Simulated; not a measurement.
A relaxation of cell and atoms of an ordered 8-atom cell of Al4SbN3 on the zincblende lattice with a plane-wave code, at the level PBE. The starting cell was estimated from covalent radii.

```yaml
crystal:
  lattice:
    - [3.239164411, 0.0, 0.0]
    - [0.0, 3.239164411, 0.0]
    - [0.0, 0.0, 9.1617404817]
  atoms:
    - { symbol: "N", position: [0.0, 0.0, 0.25] }
    - { symbol: Al, position: [0.0, 0.5, 0.125] }
    - { symbol: "N", position: [0.5, 0.5, 0.0] }
    - { symbol: Al, position: [0.5, 0.0, 0.875] }
    - { symbol: "N", position: [0.0, 0.0, 0.75] }
    - { symbol: Al, position: [0.0, 0.5, 0.625] }
    - { symbol: Sb, position: [0.5, 0.5, 0.5] }
    - { symbol: Al, position: [0.5, 0.0, 0.375] }
kpoints:
  mp_grid: { grid: [8, 8, 4] }
hamiltonian:
  xc: pbe
scf:
  occupations: { method: fermi_dirac, width: 0.02 }
relax:
  f_tol: 0.005
  cell: {}
output:
  write_density: true
  write_potential: true
  elf: true
  volumetric_format: npy
```

The output follows, shortened, with numbered blanks.
```
Functional definition: PBE
Crystal: 8 atoms, lattice volume = 96.127 Å³
Basis set: ecut = 420 eV, 1887 PW (Γ)
Bands: 29, of which v1, the nominal top of the filled ones, is band 21 counted from 1 (20 counted from 0)
[1]
relax step 1: F+E_penalty+E_count = -9779.36583518 eV  max|allowed force component| = 1.752e1 eV/Å  Δτ_max = 0.0000 Å  P = +59.021 GPa  Ω = 96.127 Å³
--- Relaxed structure (22 steps of the walk, 21 accepted, 3 SCFs on fresh bases) ---
[2]
```

Q: Fill in the blanks. They hold the relaxed structure, the symmetry found.

A:
```
[1]
Symmetry: 8 space group operations
Space group: P-4m2 (ITA 115)
[2]
  F+E_penalty+E_count = -9792.66662155 eV   max|allowed force component| = 2.324e-3 eV/Å
  cell:  # Å, volume = 116.5002 Å³
    - [3.132088, 0.000000, 0.000000]
    - [0.000000, 3.132088, 0.000000]
    - [0.000000, 0.000000, 11.875681]
  atoms:
    - { symbol: N, position: [0.000000, 0.000000, 0.183877] }
    - { symbol: Al, position: [0.000000, 0.500000, 0.092345] }
    - { symbol: N, position: [0.500000, 0.500000, 0.000000] }
    - { symbol: Al, position: [0.500000, 0.000000, 0.907655] }
    - { symbol: N, position: [0.000000, 0.000000, 0.816123] }
    - { symbol: Al, position: [0.000000, 0.500000, 0.723823] }
    - { symbol: Sb, position: [0.500000, 0.500000, 0.500000] }
    - { symbol: Al, position: [0.500000, 0.000000, 0.276177] }
```
The trailing digits, and the zero of the energies, depend on the potentials and thresholds.

In 22 steps the volume changed by +21.2 %; between the first SCF and the last, each on a basis chosen for its cell, the energy fell by 1663 meV an atom. At the end: the symmetry is P-4m2 (No. 115, tetragonal); conventional cell a = 3.132 Å, c = 11.876 Å, 14.56 Å³ an atom. N has 4 Al at 1.91 Å; Al has 4 N at 1.91 Å; Al has 2 N at 1.91 Å and 2 Sb at 3.09 Å; Sb has 4 Al at 3.09 Å and 4 Sb at 3.13 Å.

Command: `dft run input.yaml --threads 4 --pin off --max-ram 6451MiB --backend cpu --events-out ev --progress --plain --runs-dir out`.

Q: It ran on 4 threads of Intel(R) Xeon(R) 6975P-C (Granite Rapids), with other jobs on the host, load about 0.5 per core. About how long did it take, and what peak of host memory did it reach?

A: About 60 s, with a peak of 0.56 GiB.

These are computed values for a spin-unpolarised cell that may be hypothetical; none is a measurement.

Where bands overlap, v1 and c1 are numbered by the electron count and aren't everywhere filled or empty.

Overlapping bands make a metal at that level, for which these meshes are coarse; small forces, stresses and energy differences are uncertain.
